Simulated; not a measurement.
Ba2SeS, ordered on the rocksalt lattice (R-3m) with 4 atoms a cell, relaxed with r2SCAN: 7 runs, each a construction of maximally localised Wannier functions. Space group R-3m (No. 166), trigonal; a = 4.620 Å, c = 22.648 Å in the conventional setting, 34.88 Å³ an atom. Around S lie 6 Ba at 3.23 Å; around Se lie 6 Ba at 3.30 Å; around Ba lie 3 S at 3.23 Å and 3 Se at 3.30 Å. Spin-unpolarised throughout. Whether this structure exists isn't addressed.

```yaml
crystal:
  lattice:
    - [2.30987, 1.33360, 7.54945]
    - [-2.30987, 1.33360, 7.54945]
    - [0.00000, -2.66721, 7.54945]
  atoms:
    - { symbol: S, position: [0.00000, 0.00000, 0.00000] }
    - { symbol: Se, position: [0.50000, 0.50000, 0.50000] }
    - { symbol: Ba, position: [0.25267, 0.25267, 0.25267] }
    - { symbol: Ba, position: [0.74733, 0.74733, 0.74733] }
```

Windows count from the top of the filled bands; a dash means that no such window was set (without an outer window there is no disentanglement). Rows marked drawn have settings drawn at random (some not listed).

```csv
functional,SCF mesh,trial orbitals,functions,mesh,window (eV),frozen (eV),settings,Ω total (Å²),Ω invariant (Å²),largest spread (Å²),least projectability,"interpolation miss of the model's filled bands (eV, to the nearest computed level)"
PBE,6×6×6,"S s, S p, Se s, Se p",8,6×6×6,–,–,chosen,22.34,20.06,3.01,0.75,0.011
PBE,6×6×6,"S p, Se p",6,4×4×4,–,–,chosen,15.66,15.54,2.77,0.92,0.047
r2SCAN,6×6×6,"S s, S p, Se s, Se p",8,4×4×4,–,–,chosen,20.92,18.71,2.81,0.74,0.045
r2SCAN,6×6×6,"S p, Se p",6,4×4×4,–,–,chosen,15.14,15.04,2.67,0.93,0.039
HSE06,4×4×4,"S p, Se p",6,4×4×4,–,–,chosen,15.11,15.01,2.67,0.93,–
```

Q: Estimate from these rows what the further settings give.
```
functional  SCF mesh        trial orbitals  functions   mesh  window (eV)  frozen (eV)  settings
     HSE06     4×4×4  S s, S p, Se s, Se p          8  4×4×4            –            –    chosen
       PBE     6×6×6  S s, S p, Se s, Se p          8  4×4×4            –            –     drawn
```

A:
```tsv
functional	SCF mesh	trial orbitals	functions	mesh	window (eV)	frozen (eV)	settings	Ω total (Å²)	Ω invariant (Å²)	largest spread (Å²)	least projectability	interpolation miss of the model's filled bands (eV, to the nearest computed level)
HSE06	4×4×4	S s, S p, Se s, Se p	8	4×4×4	–	–	chosen	22.05	19.81	2.97	0.69	–
PBE	6×6×6	S s, S p, Se s, Se p	8	4×4×4	–	–	drawn	21.03	18.83	2.85	0.75	0.042
```

Spin-orbit coupling is left out.

Time and hardware: 7 timed runs behind this (inputs of 4 atoms) needed 5.3 s to 3.6 min of wall time each (median 9.3 s), on 4 threads of Arm Neoverse V1. Launch command: `dft run input.yaml --threads 4 --pin off --max-ram 3686MiB --backend cpu --events-out ev --progress --plain --runs-dir out`. The hosts were shared with other jobs. The program was a development build.
